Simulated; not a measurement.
**How the conductance of ZrC/BeS/ZrC changes with thickness**

How fast does the current through ZrC/BeS/ZrC fall with each added layer? Both electrodes are ZrC rock salt(111); the barrier is BeS zinc blende(111) (whole bilayers). In the first transport cell, after relaxation, the nearest pair of electrode and barrier is Zr–S at 2.68 Å, along the normal, at the lower face and Zr–Be at 2.95 Å, at a slant, at the upper one. All share a net of side 3.33 Å, which strains the lower electrode by +0.0 % and the barrier by -3.5 %, against typed lattice constants near PBE's. The first steps treat the bulk electrodes alone.

Program: an electronic-structure code. Level of theory: PBE DFT, plane waves, PAW files, in the first sound run; inputs show where later runs differ. Results are calculated unless marked as measured.

## Step 1: The structure

It takes space group Fm-3m (No. 225, cubic). The conventional cell has a = 4.710 Å, b = 4.710 Å, c = 4.710 Å, α = 90.00°, β = 90.00°, γ = 90.00°. Nearest to Zr lie 6 C at 2.35 Å. Nearest to C lie 6 Zr at 2.35 Å. Farther neighbours are not listed.

As a file:

```cif
data_structure
_symmetry_space_group_name_H-M 'P 1'
_symmetry_Int_Tables_number 1
_cell_length_a 3.3300
_cell_length_b 3.3300
_cell_length_c 8.1588
_cell_angle_alpha 90.000
_cell_angle_beta 90.000
_cell_angle_gamma 120.000
_cell_volume 78.35
loop_
_atom_site_label
_atom_site_type_symbol
_atom_site_fract_x
_atom_site_fract_y
_atom_site_fract_z
_atom_site_occupancy
Zr1 Zr 0.00000 0.00000 0.00000 1
C2 C 0.33333 0.66667 0.16667 1
Zr3 Zr 0.66667 0.33333 0.33333 1
C4 C 0.00000 0.00000 0.50000 1
Zr5 Zr 0.33333 0.66667 0.66667 1
C6 C 0.66667 0.33333 0.83333 1
```

## Step 2: Layer spacing of the electrode

The electrode is held to the junction's net and relaxed along the normal; its spacing is used for the ideal lead layers.

The input, input.yaml:

```yaml
crystal:
  lattice:
    - [3.33, 0.0, 0.0]
    - [-1.665, 2.8838645946, 0.0]
    - [0.0, 0.0, 8.1587702258]
  atoms:
    - { symbol: Zr, position: [0.0, 0.0, 0.0] }
    - { symbol: C, position: [0.3333333333, 0.6666666667, 0.1666666667] }
    - { symbol: Zr, position: [0.6666666667, 0.3333333333, 0.3333333333] }
    - { symbol: C, position: [0.0, 0.0, 0.5] }
    - { symbol: Zr, position: [0.3333333333, 0.6666666667, 0.6666666667] }
    - { symbol: C, position: [0.6666666667, 0.3333333333, 0.8333333333] }
kpoints:
  mp_grid: { grid: [12, 12, 4] }
scf:
  occupations: { method: fermi_dirac, width: 0.1 }
  max_iter: 150
hamiltonian:
  xc: pbe
relax:
  f_tol: 0.01
  max_steps: 40
  cell: { fix: [a, b, angles] }
```

Started as:

```console
$ dft run input.yaml --threads 4 --pin off --max-ram 10240MiB --backend cpu --events-out ev --progress --plain --runs-dir out
```

Numbers of over 12 decimals in the logs are rounded to 6 here.

Log:

```text
Engine: dft, aarch64-unknown-linux-gnu
Pseudopotentials: kind: paw
Pseudopotential: Zr, paw, valence charge 12, recommended cutoff 420 eV (normal), Zr.paw
Pseudopotential: C, paw, valence charge 4, recommended cutoff 420 eV (normal), C.paw
Functional definition: PBE
  parameter kappa = 0.804
  parameter beta = 0.066725
  exchange = pbe_x(kappa = kappa, mu = beta*pi^2/3)
  correlation = pbe_c(beta = beta)
Crystal: 6 atoms, lattice volume = 78.351 Å³
Basis set: ecut = 420 eV, 1563 PW (Γ), exchange–correlation on 48×48×120 points (8 copies of the dense FFT grid, shifted against one another)
Bands: 30, of which v1, the nominal top of the filled ones, is band 24 counted from 1 (23 counted from 0)
Symmetry: 36 space group operations
Space group: R-3m (ITA 166), of the structure as read, at distance tolerance 4.3e-5 Å
k-points: 69 of 576
Non-local potential: Zr, projectors of the file, l = 0: 3, l = 1: 2, l = 2: 2, l = 3: 2
Non-local potential: C, projectors of the file, l = 0: 2, l = 1: 2, l = 2: 1
PAW form: soft (Blöchl's): semilocal exchange-correlation on the pseudo side does not see the compensation charge
PAW one-centre angular grid: Zr, 590 points (default); XC on 64 Gauss nodes
PAW one-centre angular grid: C, 110 points (default); XC on 64 Gauss nodes
Initial density: superposition of atomic densities (neutral atoms: chi_scale 0, normalization atom), corrected by the library's trained network
Initial wavefunctions: pseudopotential atomic-orbital guess
Functional: x = pbe(κ = 0.804, μ = 0.219515), c = pbe(β = 0.066725)
SCF iter   1: F=—  HF=-13309.503495 eV  |F-HF|=—  |Δ(HF+E_count)|=         —  Δρ=1.38e-3  dr2=1.43e-3  ethr=1.77e-3  ⟨swp⟩=4.2  Hψ=8009  notcnv=0
preconditioner: auto → Kerker (q_TF=auto, 2.514 Å⁻¹)  [metal: Δε(μ)=0.090 eV  Ē_g=16.613 eV  σ=0.100 eV  W_gap=0.22  n_scr=24 (ndim 8)  ℏωp=27.2 eV  f_vac=0.000  D(μ)=0.91/eV (n_scr^D=2)]
SCF iter   2: F=—  HF=-13309.501703 eV  |F-HF|=—  |Δ(HF+E_count)|=   1.79e-3  Δρ=5.48e-4  dr2=8.00e-5  ethr=2.99e-6  ⟨swp⟩=2.0  Hψ=4199  notcnv=0
SCF iter   3: F=—  HF=-13309.501772 eV  |F-HF|=—  |Δ(HF+E_count)|=   6.84e-5  Δρ=2.47e-4  dr2=1.41e-5  ethr=1.67e-7  ⟨swp⟩=2.0  Hψ=2618  notcnv=0
SCF iter   4: F=—  HF=-13309.501787 eV  |F-HF|=—  |Δ(HF+E_count)|=   1.52e-5  Δρ=2.69e-5  dr2=4.22e-7  ethr=2.93e-8  ⟨swp⟩=2.9  Hψ=3640  notcnv=0
iter 5 did not close the SCF: its close was put off for the readings that it lacked (scf_convergence_deferred on its scf_iter line)
SCF iter   5: F=-13309.501787 eV  HF=-13309.501787 eV  |F-HF|=7.99e-9  |Δ(HF+E_count)|=   1.74e-8  Δρ=9.15e-6  dr2=4.35e-8  ethr=8.80e-10  ⟨swp⟩=2.3  Hψ=3171  notcnv=0
SCF iter   6: F=-13309.501787 eV  HF=-13309.501787 eV  |F-HF|=3.09e-10  |Δ(HF+E_count)|=   1.52e-8  Δρ=1.54e-6  dr2=7.87e-10  ethr=9.06e-11  ⟨swp⟩=2.0  Hψ=6627  notcnv=0
SCF 1 converged in 6 iterations: F = -13309.501787 eV  dr2 = 7.87e-10
  greatest PAW one-centre occupation: 0.996 electrons in one spin orbital (limit 2), on the Zr atom at site 4 (counted from 0), in its partial waves of l = 0
relax step   1: F+E_penalty+E_count = -13309.50178707 eV  Δ(F+E_penalty+E_count) = +0.000e0 eV  max|allowed force component| = 3.194e-26 eV/Å  Δτ_max = 0.0000 Å  P = -0.108 GPa  Ω = 78.351 Å³  fix = [a, b, alpha, beta, gamma]  reactions: a -0.087, b -0.087 GPa  (6 SCF iters, dr2 threshold 1.00e-7 eV, accepted)
Crystal: 6 atoms, lattice volume = 78.276 Å³
Initial density: handed on by an earlier stage of this run
Initial wavefunctions: those handed on with the density
iter 1 solved again at ethr=5.61e-8 eV; its pass at ethr=3.10e-3 eV (dr2=2.69e-5 eV) is discarded
SCF iter   1: F=—  HF=-13309.501860 eV  |F-HF|=—  |Δ(HF+E_count)|=         —  Δρ=1.56e-4  dr2=2.28e-5  ethr=5.61e-8  ⟨swp⟩=2.0  Hψ=10192  notcnv=0
preconditioner: auto → Kerker (q_TF=auto, 2.515 Å⁻¹)  [metal: Δε(μ)=0.087 eV  Ē_g=16.614 eV  σ=0.100 eV  W_gap=0.21  n_scr=24 (ndim 8)  ℏωp=27.2 eV  f_vac=0.000  D(μ)=0.91/eV (n_scr^D=2)]
SCF iter   2: F=—  HF=-13309.501855 eV  |F-HF|=—  |Δ(HF+E_count)|=   5.83e-6  Δρ=4.54e-5  dr2=1.24e-6  ethr=4.75e-8  ⟨swp⟩=2.0  Hψ=2893  notcnv=0
SCF iter   3: F=—  HF=-13309.501854 eV  |F-HF|=—  |Δ(HF+E_count)|=   1.74e-7  Δρ=2.03e-5  dr2=2.27e-7  ethr=2.59e-9  ⟨swp⟩=2.3  Hψ=2686  notcnv=0
SCF iter   4: F=-13309.501854 eV  HF=-13309.501854 eV  |F-HF|=1.95e-10  |Δ(HF+E_count)|=   2.16e-8  Δρ=2.59e-6  dr2=4.74e-9  ethr=1.18e-10  ⟨swp⟩=4.0  Hψ=7281  notcnv=0
SCF 2 converged in 4 iterations: F = -13309.501854 eV  dr2 = 4.74e-9
relax step   2: F+E_penalty+E_count = -13309.50185440 eV  Δ(F+E_penalty+E_count) = -6.733e-5 eV  max|allowed force component| = 4.506e-27 eV/Å  Δτ_max = 0.0000 Å  P = +0.105 GPa  Ω = 78.276 Å³  energy of the carried Pulay correction = +9.224e-5 eV  fix = [a, b, alpha, beta, gamma]  (4 SCF iters, dr2 threshold 5.69e-8 eV, rejected (line search))
Crystal: 6 atoms, lattice volume = 78.323 Å³
iter 1 solved again at ethr=2.14e-8 eV; its pass at ethr=3.10e-3 eV (dr2=1.03e-5 eV) is discarded
SCF iter   1: F=—  HF=-13309.501836 eV  |F-HF|=—  |Δ(HF+E_count)|=         —  Δρ=9.75e-5  dr2=8.85e-6  ethr=2.14e-8  ⟨swp⟩=2.0  Hψ=10205  notcnv=0
preconditioner: auto → Kerker (q_TF=auto, 2.514 Å⁻¹)  [metal: Δε(μ)=0.086 eV  Ē_g=16.613 eV  σ=0.100 eV  W_gap=0.21  n_scr=24 (ndim 8)  ℏωp=27.2 eV  f_vac=0.000  D(μ)=0.91/eV (n_scr^D=2)]
SCF iter   2: F=—  HF=-13309.501834 eV  |F-HF|=—  |Δ(HF+E_count)|=   1.93e-6  Δρ=2.82e-5  dr2=4.59e-7  ethr=1.84e-8  ⟨swp⟩=2.0  Hψ=2893  notcnv=0
SCF iter   3: F=—  HF=-13309.501834 eV  |F-HF|=—  |Δ(HF+E_count)|=   6.19e-8  Δρ=1.24e-5  dr2=8.10e-8  ethr=9.57e-10  ⟨swp⟩=2.3  Hψ=2674  notcnv=0
SCF iter   4: F=—  HF=-13309.501834 eV  |F-HF|=—  |Δ(HF+E_count)|=   8.34e-9  Δρ=1.52e-6  dr2=1.63e-9  ethr=1.69e-10  ⟨swp⟩=2.9  Hψ=3757  notcnv=0
SCF iter   5: F=-13309.501834 eV  HF=-13309.501834 eV  |F-HF|=9.09e-12  |Δ(HF+E_count)|=  1.98e-10  Δρ=2.98e-7  dr2=4.88e-11  ethr=1.00e-12  ⟨swp⟩=3.1  Hψ=8516  notcnv=0
SCF 3 converged in 5 iterations: F = -13309.501834 eV  dr2 = 4.88e-11
relax step   3: F+E_penalty+E_count = -13309.50183405 eV  Δ(F+E_penalty+E_count) = -4.697e-5 eV  max|allowed force component| = 6.377e-29 eV/Å  Δτ_max = 0.0000 Å  P = -0.030 GPa  Ω = 78.323 Å³  energy of the carried Pulay correction = +3.402e-5 eV  fix = [a, b, alpha, beta, gamma]  reactions: a -0.044, b -0.044 GPa  (5 SCF iters, accepted)
Initial wavefunctions: pseudopotential atomic-orbital guess (no wavefunctions were taken with the density)
iter 1 solved again at ethr=3.94e-8 eV; its pass at ethr=3.10e-3 eV (dr2=1.89e-5 eV) is discarded
SCF iter   1: F=—  HF=-13309.501774 eV  |F-HF|=—  |Δ(HF+E_count)|=         —  Δρ=2.17e-6  dr2=5.10e-10  ethr=3.94e-8  ⟨swp⟩=3.3  Hψ=13596  notcnv=0
eigensolver tolerance schedule: the retry pair's looser diagonalisation over-reported the residual by 37057.29 of it (diagonalisation noise at 0.89 of the residual, at the tolerance the schedule requests for it); recorded, not acted on — ethr = c·dr2/N_el stays at c = 1.0e-1
SCF iter   2: F=—  HF=-13309.501774 eV  |F-HF|=—  |Δ(HF+E_count)|=   2.75e-7  Δρ=1.20e-6  dr2=1.47e-10  ethr=1.06e-12  ⟨swp⟩=3.4  Hψ=4509  notcnv=0
SCF iter   3: F=-13309.501774 eV  HF=-13309.501774 eV  |F-HF|=0.00e0  |Δ(HF+E_count)|=  5.44e-10  Δρ=1.17e-7  dr2=2.49e-12  ethr=1.00e-12  ⟨swp⟩=4.0  Hψ=6513  notcnv=0
SCF 4 converged in 3 iterations: F = -13309.501774 eV  dr2 = 2.49e-12
relax step   4: F+E_penalty+E_count = -13309.50177358 eV  Δ(F+E_penalty+E_count) = +6.046e-5 eV  max|allowed force component| = 4.061e-27 eV/Å  Δτ_max = 0.0000 Å  P = -0.030 GPa  Ω = 78.323 Å³  fix = [a, b, alpha, beta, gamma]  reactions: a -0.045, b -0.045 GPa  stress off target by 1.43e-3 GPa on what of the cell is left free  SCF on the basis re-selected at this cell (its energy is not comparable with the rows above)  (3 SCF iters)
basis re-selected at this cell: Δ(F+E_penalty+E_count) = +6.046e-5 eV, ΔP = -0.001 GPa vs the last step (what re-selecting the basis moved, of the pressure what is left beyond the Pulay correction that the steps carried, after the strain that the cell walked since its last selection, with what the two solves' SCF thresholds leave and, on support functions, any second-order correction that the steps lacked; it is no m [...]
SCF converged after 3 iterations
Free energy (F): -13309.501774 eV
Harris-Foulkes:  -13309.501774 eV  (|F-HF|=0.00e0)
Internal energy: -13309.470842 eV  (E = F + TS)
E sigma→0 (E₀):  -13309.486308 eV
Entropy (-TS):   -0.030932 eV (-5.155 meV/atom)
Fermi energy:    14.786617 eV
--- Per-component energies (eV) ---
  E_band       = -150.969470
  E_kinetic    = 1266.574692
  E_local      = -1792.846401  (includes V_loc(G=0)·N_el)
  E_nonlocal   = 313.140960
  E_hartree    = 538.134614
  E_xc         = -633.987875
  E_vxc        = -757.912926  (∫ρ·V_xc dr)
  E_paw        = -9155.955961  (= ΣΔE_a)
  E_vpaw       = -256.195138  (= ΣTr[D̂ρ^β])
  E_aug_tail   = 0.000102  (compensation charges beyond the density's cutoff)
  E_ewald      = -3844.530972
  E_smearing   = -0.030932  (= −TS)
  E_closure    = -0.000000  (closes the sum)
  Σ components = -13309.501774   (vs F -13309.501774, Δ=0.00e0)
--- Forces (eV/Å), atoms counted from 1 ---
  atom   1  Zr     0.00000000     0.00000000     0.00000000
  atom   2  C      0.00000000    -0.00000000     0.00000000
  atom   3  Zr    -0.00000000     0.00000000     0.00000000
  atom   4  C      0.00000000     0.00000000     0.00000000
  atom   5  Zr     0.00000000     0.00000000     0.00000000
  atom   6  C     -0.00000000    -0.00000000     0.00000000
  max |Σ_I F_I| component: 1.75e-27 eV/Å
--- Stress (GPa, compression-positive) ---
       -0.044866      -0.000000      -0.000000
       -0.000000      -0.044866      -0.000000
       -0.000000      -0.000000      -0.001428
  P = ⅓ Tr σ = -0.0304 GPa (-0.304 kbar)
--- Relaxed structure (3 steps of the walk, 2 accepted, 1 SCFs on fresh bases) ---
  F+E_penalty+E_count = -13309.50177358 eV   max|allowed force component| = 4.061e-27 eV/Å   (the final SCF, on the basis selected at the relaxed cell)
  cell:  # Å, volume = 78.3234 Å³
    - [3.330000, 0, 0]
    - [-1.665000, 2.883865, 0]
    - [0, 0, 8.155906]
  atoms:
    - { symbol: Zr, position: [0, 0, 0] }
    - { symbol: C, position: [0.333333, 0.666667, 0.166667] }
    - { symbol: Zr, position: [0.666667, 0.333333, 0.333333] }
    - { symbol: C, position: [0, 0, 0.5] }
    - { symbol: Zr, position: [0.333333, 0.666667, 0.666667] }
    - { symbol: C, position: [0.666667, 0.333333, 0.833333] }
```

The job ended after 12 s (4 threads of Arm Neoverse V1, shared host; peak memory 0.47 GiB; 35 s of CPU time).

Little changed from the start: no atom moved by 0.005 Å and no cell edge by 0.1 %.

Numbers from this step:

- free energy: -13309.5018 eV
- Fermi energy: 14.79 eV
- pressure: -0.03039 GPa

[end of part 1 of 6]

[Logs are printed without paths, hosts, clocks, repeated set-up lines and the standing remarks that a program may print on its own settings, such as how far it seeks lower states.]

[Hosts, paths, dates, database ids (printed as entryN), source tags and the programs' standing remarks are cut or masked in the printed files.]
